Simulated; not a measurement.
The computed numbers are results of PBE, scalar-relativistic (no spin polarisation) in a plane-wave PAW code at 420 eV, 10×10×6 k-mesh, Gaussian smearing of 0.05 eV. The datasets are the program's generated set soft_2.

A crystal of composition XS, relaxed at this level of theory, gives this pattern between 10° and 80°.

Cu Kα1 powder pattern (kinematic, no thermal factors).
```json
{"2θ (°)": "24.05", "relative intensity": "67"}
{"2θ (°)": "24.43", "relative intensity": "47"}
{"2θ (°)": "27.02", "relative intensity": "100"}
{"2θ (°)": "34.55", "relative intensity": "28"}
{"2θ (°)": "42.30", "relative intensity": "57"}
{"2θ (°)": "44.63", "relative intensity": "68"}
{"2θ (°)": "49.24", "relative intensity": "9"}
{"2θ (°)": "49.45", "relative intensity": "40"}
{"2θ (°)": "50.08", "relative intensity": "3"}
{"2θ (°)": "50.91", "relative intensity": "18"}
{"2θ (°)": "55.72", "relative intensity": "7"}
{"2θ (°)": "56.29", "relative intensity": "3"}
{"2θ (°)": "63.17", "relative intensity": "23"}
{"2θ (°)": "66.89", "relative intensity": "7"}
{"2θ (°)": "67.58", "relative intensity": "7"}
{"2θ (°)": "68.28", "relative intensity": "15"}
{"2θ (°)": "69.30", "relative intensity": "15"}
{"2θ (°)": "72.36", "relative intensity": "6"}
{"2θ (°)": "72.86", "relative intensity": "1"}
{"2θ (°)": "77.35", "relative intensity": "9"}
{"2θ (°)": "78.82", "relative intensity": "2"}
{"2θ (°)": "78.99", "relative intensity": "25"}
```

Q: Which lattice and cell does the pattern come from?

A: Hexagonal, space group P6_3mc (No. 186), a = 4.270 Å, b = 4.270 Å, c = 7.280 Å, α = 90.00°, β = 90.00°, γ = 120.00°. The line positions fix the lattice at most, not the space group, and lines under 1 % of the strongest aren't listed; this is the group of the computed cell.

A compound XS has these computed properties.

- Band gap: zero (metallic)
- Density of states at the Fermi level: 1.9 states/(eV·atom)
- Bader charges: X 1.62; S -1.62 e
- Formation energy from the elements (0 K, uncorrected): -1.51 eV/atom
- Bulk modulus (Birch–Murnaghan): 54 GPa
- Pressure derivative B0′: 2.2

Sites: X on 2b, S on 2b.

Q: Which element is X?
A. Rb
B. Y
C. Zr
D. Nb

A: B. X is Y, so the compound is YS.

This is a trial structure; measured cells of the compound in the Crystallography Open Database are in space group Fm-3m (rock salt).

The equation of state has an unusual shape (B0′ outside 2.8 to 7.5), so B0 is less sure.

Wall-clock times with 4 atoms in the input, where recorded: PBE fixed-volume relaxation (7 runs), 13 to 32 s each; PBE single point, 51 s. They ran on 2 threads of Arm Neoverse V2. Launch command: `dft run input.yaml --threads 2 --pin off --max-ram 2662MiB --backend cpu --events-out ev --progress --plain --runs-dir out`. The times give a sense of scale, and aren't a controlled comparison. The hosts were shared with other jobs. The program was a development build.
